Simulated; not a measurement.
**ZrH2 (fluorite): how the settings move a single-point run**

Question: which choices in the input matter for ZrH2 (fluorite)?

Method: reference: DFT PBE, scalar-relativistic, plane waves, PAW.

2 further runs of the same task are left out: 2 set aside as unsound or not needed.

### Step 1. The system as given

The structure is cubic, space group Fm-3m (No. 225). Conventional cell: a = 4.809 Å, b = 4.809 Å, c = 4.809 Å, α = 90.00°, β = 90.00°, γ = 90.00°. Around Zr (site symmetry m-3m) lie 8 H at 2.08 Å. H (site symmetry -43m) is surrounded by 4 Zr at 2.08 Å.

Structure file:

```xyz
3
Lattice="0.0000 2.4045 2.4045 2.4045 0.0000 2.4045 2.4045 2.4045 0.0000" Properties=species:S:1:pos:R:3 pbc="T T T"
Zr    0.0000    0.0000    0.0000
H     1.2022    1.2022    1.2022
H     3.6067    3.6067    3.6067
```

### Step 2. Baseline

The input, input.yaml:

```yaml
crystal:
  lattice:
    - [0.0, 2.4044520248, 2.4044520248]
    - [2.4044520248, 0.0, 2.4044520248]
    - [2.4044520248, 2.4044520248, 0.0]
  atoms:
    - { symbol: Zr, position: [0.0, 0.0, 0.0] }
    - { symbol: H, position: [0.25, 0.25, 0.25] }
    - { symbol: H, position: [0.75, 0.75, 0.75] }
basis:
  ecutwfc: 420
  ecutrho_ratio: 4
kpoints:
  mp_grid: { grid: [8, 8, 8] }
hamiltonian:
  xc: pbe
scf:
  occupations: { method: gaussian, width: 0.05 }
output:
  forces: true
  stress: true
  eigenvalues: true
```

The run is started by

```sh
$ dft run input.yaml --threads 4 --pin off --max-ram 6144MiB --backend cpu --events-out ev --progress --plain --runs-dir out
```

Excerpt of the output:

```text
[...]
Basis set: ecut = 420 eV, 537 PW (Γ), exchange–correlation on 48×48×48 points (8 copies of the dense FFT grid, shifted against one another)
[...]
k-points: 29 of 512
[...]
SCF iter   1: F=—  HF=-4217.279527 eV  |F-HF|=—  |Δ(HF+E_count)|=         —  Δρ=2.08e-3  dr2=1.17e-3  ethr=1.77e-3  ⟨swp⟩=5.0  Hψ=1678  notcnv=0
preconditioner: auto → none  [insulator: Δε(μ)=0.073 eV  Ē_g=7.744 eV  σ=0.050 eV  W_gap=0.69  n_scr=8 (ndim 8)  ℏωp=17.3 eV  f_vac=0.000  D(μ)=1.42/eV (n_scr^D=14)  ε∞_Penn≈6.0]
SCF iter   2: F=—  HF=-4217.279527 eV  |F-HF|=—  |Δ(HF+E_count)|=   9.22e-8  Δρ=8.80e-4  dr2=1.88e-4  ethr=8.33e-6  ⟨swp⟩=2.4  Hψ=675  notcnv=0
[...]
SCF iter   5: F=-4217.279733 eV  HF=-4217.279733 eV  |F-HF|=8.57e-10  |Δ(HF+E_count)|=   2.33e-7  Δρ=6.91e-6  dr2=5.80e-9  ethr=4.51e-9  ⟨swp⟩=2.2  Hψ=490  notcnv=0
SCF iter   6: F=-4217.279733 eV  HF=-4217.279733 eV  |F-HF|=1.91e-11  |Δ(HF+E_count)|=   1.12e-9  Δρ=8.44e-7  dr2=8.21e-11  ethr=4.14e-11  ⟨swp⟩=1.7  Hψ=985  notcnv=0
[...]
SCF converged after 6 iterations
Free energy (F): -4217.279733 eV
[...]
E sigma→0 (E₀):  -4217.278864 eV
[...]
Fermi energy:    12.861997 eV
[...]
  P = ⅓ Tr σ = -0.0742 GPa (-0.742 kbar)
[...]
```

It took 0.3 s on 4 threads of Intel Xeon Platinum 8488C (Sapphire Rapids), shared host; peak memory 0.42 GiB.

### Step 3. Variant: hubbard.sites [{species: Zr, l: d, u_eff: 6.0}], hubbard.double_counting fll, scf.algorithm density_mixing

Changes to input.yaml since step 2:

```diff
@@ -16,4 +16,6 @@
   xc: pbe
+  hubbard: { sites: [{ species: Zr, l: d, u_eff: 6.0 }], double_counting: fll }
 scf:
   occupations: { method: gaussian, width: 0.05 }
+  algorithm: density_mixing
 output:
@@ -21,2 +23,5 @@
   stress: true
-  eigenvalues: true
+  write_density: true
+  write_potential: true
+  elf: true
+  volumetric_format: npy
```

The run is started by

```sh
$ dft run input.yaml --threads 4 --pin off --max-ram 6144MiB --backend cpu --events-out ev --progress --plain --runs-dir out
```

Log (excerpt; [...] marks lines left out):

```text
Warning: RAYON_NUM_THREADS=4 ignored (pool sized by the plan → 4); use --threads N
Zr: projections on atomic orbitals take those of the free atom [Ar 3d10] 4s2 4p6 4d2 5s2, of charge +0.00 (hamiltonian.pseudopotentials.projection_atoms); the dataset's partial waves leave at most 4.4e-6 of an orbital's norm unspanned inside its sphere
H: projections on atomic orbitals take those of the free atom 1s1, of charge +0.00 (hamiltonian.pseudopotentials.projection_atoms); the dataset's partial waves leave at most 1.2e-11 of an orbital's norm unspanned inside its sphere
[...]
Pseudopotentials: kind: paw
Pseudopotential: Zr, paw, valence charge 12, recommended cutoff 420 eV (normal), Zr.paw
Pseudopotential: H, paw, valence charge 1, recommended cutoff 420 eV (normal), H.paw
Functional definition: PBE
[...]
Crystal: 3 atoms, lattice volume = 27.802 Å³
Basis set: ecut = 420 eV, 537 PW (Γ), exchange–correlation on 48×48×48 points (8 copies of the dense FFT grid, shifted against one another)
Bands: 11, of which v1, the nominal top of the filled ones, is band 7 counted from 1 (6 counted from 0)
Symmetry: 48 space group operations
Space group: Fm-3m (ITA 225), of the structure as read, at distance tolerance 3.0e-5 Å
k-points: 29 of 512
[...]
SCF iter   1: F=—  HF=-4211.448999 eV  |F-HF|=—  |Δ(HF+E_count)|=         —  Δρ=9.41e-2  dr2=2.49e0  ethr=3.10e-3  ⟨swp⟩=5.0  Hψ=1679  notcnv=0
[...]
SCF iter   8: F=-4210.938420 eV  HF=-4210.938420 eV  |F-HF|=4.50e-10  |Δ(HF+E_count)|=   1.23e-7  Δρ=2.36e-6  dr2=1.34e-9  ethr=6.60e-10  ⟨swp⟩=7.9  Hψ=1706  notcnv=0
[...]
SCF converged after 8 iterations
Free energy (F): -4210.938420 eV
[...]
E sigma→0 (E₀):  -4210.936860 eV
Entropy (-TS):   -0.003118 eV (-1.039 meV/atom)
Fermi energy:    13.699723 eV
[...]
--- Forces (eV/Å), atoms counted from 1 ---
  atom   1  Zr    -0.00000000     0.00000000    -0.00000000
  atom   2  H      0.00000000     0.00000000     0.00000000
  atom   3  H      0.00000000     0.00000000     0.00000000
[...]
--- Stress (GPa, compression-positive) ---
        6.363753       0.000000       0.000000
       -0.000000       6.363753      -0.000000
        0.000000      -0.000000       6.363753
  P = ⅓ Tr σ = 6.3638 GPa (63.638 kbar)
--- Band table (eV; the first three rows and the last of 29) ---
  k-point 0: bands = ["-36.8258", "-14.5493", "-14.5493", "-14.5493", "3.2366", "11.5628", "14.0031", "14.0031", "14.0031", "15.3142", "15.3142"]
[...]
Occupation matrices written to <dir>
```

Wall time 0.52 s (4 threads of Intel Xeon Platinum 8488C (Sapphire Rapids), shared host); peak memory 0.41 GiB.

Changing the Hubbard U and solver moves the energy by +2.11 eV/atom, and the pressure goes from -0.1 to 6.4 GPa. The U term adds an energy of its own, so the shift says nothing about which run is better.

### Step 4. Changing settings: xc r2scan, chi_scale 0.1

Changes to input.yaml since step 2:

```diff
@@ -15,5 +15,6 @@
 hamiltonian:
-  xc: pbe
+  xc: r2scan
 scf:
   occupations: { method: gaussian, width: 0.05 }
+  initial_density: { chi_scale: 0.1 }
 output:
@@ -21,2 +22 @@
   stress: true
-  eigenvalues: true
```

The run is started by

```sh
$ dft run input.yaml --threads 4 --pin off --max-ram 6144MiB --backend cpu --events-out ev --progress --plain --runs-dir out
```

Log (excerpt; [...] marks lines left out):

```text
Warning: basis.ecutwfc = 420 eV is below the records' recommended 500 eV, and the density's cutoff is lower with it unless basis.ecutrho_ratio is high enough to keep the records' density cutoff: compare with a run at a higher cutoff
Warning: basis.ecutrho_ratio = 4 (ecutrho = 1680 eV) is below the records' recommended 2000 eV
Warning: RAYON_NUM_THREADS=4 ignored (pool sized by the plan → 4); use --threads N
[...]
[... 1 set-up line as earlier in the session ...]
Pseudopotential: Zr, paw, valence charge 12, recommended cutoff 500 eV (meta_gga), Zr.paw
Pseudopotential: H, paw, valence charge 1, recommended cutoff 500 eV (meta_gga), H.paw
Functional definition: r2SCAN
[...]
Crystal: 3 atoms, lattice volume = 27.802 Å³
Basis set: ecut = 420 eV, 537 PW (Γ), exchange–correlation on 96×96×96 points (64 copies of the dense FFT grid, shifted against one another)
Bands: 11, of which v1, the nominal top of the filled ones, is band 7 counted from 1 (6 counted from 0)
[... 2 set-up lines as earlier in the session ...]
k-points: 29 of 512
[...]
SCF iter   1: F=—  HF=-4229.216167 eV  |F-HF|=—  |Δ(HF+E_count)|=         —  Δρ=7.62e-2  dr2=1.61e0  dr2_τ=3.13e-2  ethr=3.10e-3  ⟨swp⟩=5.4  Hψ=1702  notcnv=0
[...]
SCF iter   6: F=-4228.790565 eV  HF=-4228.790565 eV  |F-HF|=8.54e-9  |Δ(HF+E_count)|=   5.89e-7  Δρ=1.25e-5  dr2=2.97e-8  dr2_τ=2.38e-9  ethr=7.14e-10  ⟨swp⟩=3.7  Hψ=1290  notcnv=0
[...]
SCF converged after 6 iterations
Free energy (F): -4228.790565 eV
[...]
E sigma→0 (E₀):  -4228.789640 eV
Entropy (-TS):   -0.001851 eV (-0.617 meV/atom)
Fermi energy:    13.049226 eV
[...]
--- Forces (eV/Å), atoms counted from 1 ---
  atom   1  Zr    -0.00000000     0.00000000     0.00000000
  atom   2  H     -0.00000000    -0.00000000     0.00000000
  atom   3  H     -0.00000000     0.00000000     0.00000000
[...]
--- Stress (GPa, compression-positive) ---
       -0.818244      -0.000000      -0.000000
       -0.000000      -0.818244       0.000000
       -0.000000      -0.000000      -0.818244
  P = ⅓ Tr σ = -0.8182 GPa (-8.182 kbar)
```

Wall time 0.47 s (4 threads of Intel Xeon Platinum 8488C (Sapphire Rapids), shared host); peak memory 0.45 GiB.

Total energies don't compare across a change of functional; the pressure goes from -0.1 to -0.8 GPa. The cutoff is under what these potentials recommend, as the log warns, so basis error is mixed in.

### Step 5. Changing settings: xc r2scan, n_extra_bands 32

Changes to input.yaml since step 2:

```diff
@@ -15,5 +15,6 @@
 hamiltonian:
-  xc: pbe
+  xc: r2scan
 scf:
   occupations: { method: gaussian, width: 0.05 }
+  n_extra_bands: 32
 output:
@@ -21,2 +22 @@
   stress: true
-  eigenvalues: true
```

The run is started by

```sh
$ dft run input.yaml --threads 4 --pin off --max-ram 6144MiB --backend cpu --events-out ev --progress --plain --runs-dir out
```

Log (excerpt; [...] marks lines left out):

```text
Warning: basis.ecutwfc = 420 eV is below the records' recommended 500 eV, and the density's cutoff is lower with it unless basis.ecutrho_ratio is high enough to keep the records' density cutoff: compare with a run at a higher cutoff
Warning: basis.ecutrho_ratio = 4 (ecutrho = 1680 eV) is below the records' recommended 2000 eV
Warning: RAYON_NUM_THREADS=4 ignored (pool sized by the plan → 4); use --threads N
scf.n_extra_bands = 32 over 7 filled bands (N_el = 14.0): the run solves 39 bands
[...]
[... 4 set-up lines as earlier in the session ...]
[...]
Crystal: 3 atoms, lattice volume = 27.802 Å³
Basis set: ecut = 420 eV, 537 PW (Γ), exchange–correlation on 96×96×96 points (64 copies of the dense FFT grid, shifted against one another)
Bands: 39, of which v1, the nominal top of the filled ones, is band 7 counted from 1 (6 counted from 0)
[... 2 set-up lines as earlier in the session ...]
k-points: 29 of 512
[...]
SCF iter   1: F=—  HF=-4228.755093 eV  |F-HF|=—  |Δ(HF+E_count)|=         —  Δρ=6.81e-3  dr2=1.06e-2  dr2_τ=1.77e-2  ethr=1.77e-3  ⟨swp⟩=5.6  Hψ=5317  notcnv=0  defer=318
[...]
SCF iter   6: F=-4228.790565 eV  HF=-4228.790565 eV  |F-HF|=6.60e-9  |Δ(HF+E_count)|=   4.94e-8  Δρ=4.39e-6  dr2=4.12e-9  dr2_τ=5.62e-10  ethr=7.14e-10  ⟨swp⟩=4.0  Hψ=1767  notcnv=0
[...]
SCF converged after 6 iterations
Free energy (F): -4228.790565 eV
[...]
E sigma→0 (E₀):  -4228.789640 eV
Entropy (-TS):   -0.001851 eV (-0.617 meV/atom)
Fermi energy:    13.049187 eV
[...]
--- Forces (eV/Å), atoms counted from 1 ---
  atom   1  Zr    -0.00000000     0.00000000     0.00000000
  atom   2  H     -0.00000000    -0.00000000    -0.00000000
  atom   3  H     -0.00000000    -0.00000000    -0.00000000
[...]
--- Stress (GPa, compression-positive) ---
       -0.817843       0.000000      -0.000000
       -0.000000      -0.817843      -0.000000
       -0.000000      -0.000000      -0.817843
  P = ⅓ Tr σ = -0.8178 GPa (-8.178 kbar)
```

Run time: 0.55 s. Hardware: 4 threads of Intel Xeon Platinum 8488C (Sapphire Rapids), shared host; peak memory 0.5 GiB.

After a change of functional the difference of the totals has no physical meaning; the pressure goes from -0.1 to -0.8 GPa. The cutoff is under what these potentials recommend, as the log warns, so basis error is mixed in.

### Step 6. All runs together

| run | ending | energy change | pressure (GPa) | gap (eV) | force (eV/Å) | cycles | time |
| --- | --- | --- | --- | --- | --- | --- | --- |
| reference | converged | 0 | -0.1 | 0.00 | 0.00 | 6 | 0.3 s |
| 1: hubbard.sites [{species: Zr, l: d, u_eff: 6.0}], hubbard.double_counting fll, scf.algorithm density_mixing | converged | +2.11 eV/atom (U changed: no physical gain or loss) | 6.4 | 0.00 | 0.00 | 8 | 0.52 s |
| 2: xc r2scan, chi_scale 0.1 | converged | not comparable | -0.8 | 0.00 | 0.00 | 6 | 0.47 s |
| 3: xc r2scan, n_extra_bands 32 | converged | not comparable | -0.8 | 0.00 | 0.00 | 6 | 0.55 s |

Times don't compare one to one where runs were asked for different outputs or read a saved state (see the inputs); cycles may leave out searches for a lower state.

Residual by cycle in the longest SCF loop of each run; runs are numbered as in the table. The quantity is the density residual dr2, in eV.

| cycle | reference | run 1 | run 2 | run 3 |
| --- | --- | --- | --- | --- |
| 1 | 0.00117 | 2.49 | 1.61 | 0.0106 |
| 2 | 1.9e-4 | 0.668 | 0.0961 | 0.00193 |
| 3 | 4.4e-6 | 0.00333 | 0.00383 | 8.6e-5 |
| 4 | 6.3e-7 | 8.2e-4 | 8.8e-5 | 1.3e-5 |
| 5 | 5.8e-9 | 7.6e-5 | 3.3e-6 | 2.9e-7 |
| 6 | 8.2e-11 | 9.4e-6 | 3.0e-8 | 4.1e-9 |
| 7 | - | 9.2e-8 | - | - |
| 8 | - | 1.3e-9 | - | - |

Runs 2 and 3 ran under the cutoff that the potentials recommend, as the log warns, so basis error is mixed into their values. A changed U is a change of model: its shifts are not errors of convergence.
